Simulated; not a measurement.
A relaxation computed with an electronic-structure code, from input to last step.

```yaml
crystal:
  lattice:
    - [1.7319261815, 0.9999280471, 6.0945168174]
    - [-1.7319261815, 0.9999280471, 6.0945168174]
    - [0.0, -1.9998560943, 6.0945168174]
  atoms:
    - { symbol: K, position: [0.0, 0.0, 0.0] }
    - { symbol: Rh, position: [0.5, 0.5, 0.5] }
    - { symbol: O, position: [0.222, 0.222, 0.222] }
    - { symbol: O, position: [0.778, 0.778, 0.778] }
basis:
  ecutwfc: 420
kpoints:
  mp_grid: { grid: [6, 6, 6] }
hamiltonian:
  xc: pbe
scf:
  occupations: { method: gaussian, width: 0.1 }
  lower_state_search: "off"
output:
  forces: true
  stress: true
  eigenvalues: true
relax:
  adjacent_minimum: "off"
  f_tol: 0.04
  max_steps: 70
  cell: { stress_tol: 0.4 }
```

```bash
dft run input.yaml --threads 1 --pin off --max-ram 2560MiB --backend cpu --events-out ev --progress --plain --runs-dir out
```

Level of theory: DFT PBE, scalar-relativistic, plane waves, PAW.

Of 7 frames 7 are shown, positions in Å and forces in eV/Å; the SCF threshold varies from step to step. Steps run on the plane waves of an earlier cell, with a Pulay correction in the pressure. The basis is chosen afresh for the last frame, the zero of the energies, and at times for earlier ones too; energy and pressure can step there, also at an unchanged geometry. Here that happened at step 5 (3 meV/atom, -0.4 GPa); frames between the last choice of the basis and such a step carry an error that grows, as the cell changes, to that size.

```xyz
4
Lattice="1.7319 0.9999 6.0945 -1.7319 0.9999 6.0945 0.0000 -1.9999 6.0945" Properties=species:S:1:pos:R:3:forces:R:3 pbc="T T T" step=1 free_energy_over_end_meV_per_atom=179.51 pressure_GPa=-16.72
K     0.0000    0.0000    0.0000    0.0000    0.0000    0.0000
Rh    0.0000    0.0000    9.1418    0.0000    0.0000    0.0000
O     0.0000    0.0000    4.0589    0.0000    0.0000   -0.8287
O     0.0000    0.0000   14.2246    0.0000    0.0000    0.8287
4
Lattice="1.6475 0.9512 5.8283 -1.6475 0.9512 5.8283 0.0000 -1.9024 5.8283" Properties=species:S:1:pos:R:3:forces:R:3 pbc="T T T" step=2 free_energy_over_end_meV_per_atom=13.17 pressure_GPa=-6.30
K     0.0000    0.0000    0.0000    0.0000    0.0000    0.0000
Rh    0.0000    0.0000    8.7425    0.0000    0.0000    0.0000
O     0.0000    0.0000    3.8956    0.0000    0.0000   -0.3723
O     0.0000    0.0000   13.5894    0.0000    0.0000    0.3723
4
Lattice="1.6067 0.9276 5.6929 -1.6067 0.9276 5.6929 0.0000 -1.8552 5.6929" Properties=species:S:1:pos:R:3:forces:R:3 pbc="T T T" step=3 free_energy_over_end_meV_per_atom=-1.02 pressure_GPa=3.47
K     0.0000    0.0000    0.0000    0.0000    0.0000    0.0000
Rh    0.0000    0.0000    8.5394    0.0000    0.0000    0.0000
O     0.0000    0.0000    3.7969    0.0000    0.0000    0.1974
O     0.0000    0.0000   13.2818    0.0000    0.0000   -0.1974
4
Lattice="1.6216 0.9363 5.7304 -1.6216 0.9363 5.7304 0.0000 -1.8725 5.7304" Properties=species:S:1:pos:R:3:forces:R:3 pbc="T T T" step=4 free_energy_over_end_meV_per_atom=-3.30 pressure_GPa=-0.33
K     0.0000    0.0000    0.0000    0.0000    0.0000    0.0000
Rh    0.0000    0.0000    8.5956    0.0000    0.0000    0.0000
O     0.0000    0.0000    3.8247    0.0000    0.0000   -0.0201
O     0.0000    0.0000   13.3665    0.0000    0.0000    0.0201
4
Lattice="1.6216 0.9363 5.7304 -1.6216 0.9363 5.7304 0.0000 -1.8725 5.7304" Properties=species:S:1:pos:R:3:forces:R:3 pbc="T T T" step=5 free_energy_over_end_meV_per_atom=0.16 pressure_GPa=-0.74
K     0.0000    0.0000    0.0000    0.0000    0.0000    0.0000
Rh    0.0000    0.0000    8.5956    0.0000    0.0000    0.0000
O     0.0000    0.0000    3.8247    0.0000    0.0000   -0.0180
O     0.0000    0.0000   13.3665    0.0000    0.0000    0.0180
4
Lattice="1.6183 0.9343 5.7152 -1.6183 0.9343 5.7152 0.0000 -1.8687 5.7152" Properties=species:S:1:pos:R:3:forces:R:3 pbc="T T T" step=6 free_energy_over_end_meV_per_atom=-0.28 pressure_GPa=0.04
K     0.0000    0.0000    0.0000    0.0000    0.0000    0.0000
Rh    0.0000    0.0000    8.5728    0.0000    0.0000    0.0000
O     0.0000    0.0000    3.8182    0.0000    0.0000   -0.0226
O     0.0000    0.0000   13.3274    0.0000    0.0000    0.0226
4
Lattice="1.6183 0.9343 5.7152 -1.6183 0.9343 5.7152 0.0000 -1.8687 5.7152" Properties=species:S:1:pos:R:3:forces:R:3 pbc="T T T" step=7 free_energy_over_end_meV_per_atom=0.00 pressure_GPa=0.01
K     0.0000    0.0000    0.0000    0.0000    0.0000    0.0000
Rh    0.0000    0.0000    8.5728    0.0000    0.0000    0.0000
O     0.0000    0.0000    3.8182    0.0000    0.0000   -0.0225
O     0.0000    0.0000   13.3274    0.0000    0.0000    0.0225
```

The start puts this composition into another compound's structure type, which needn't suit it. At the end the space group is R-3m (tolerance 0.05 Å).

Time: 5.6 s on 1 thread of AMD EPYC 9R45 96-Core Processor (Zen 5) (shared host), peak memory 0.43 GiB.

The k mesh is coarse.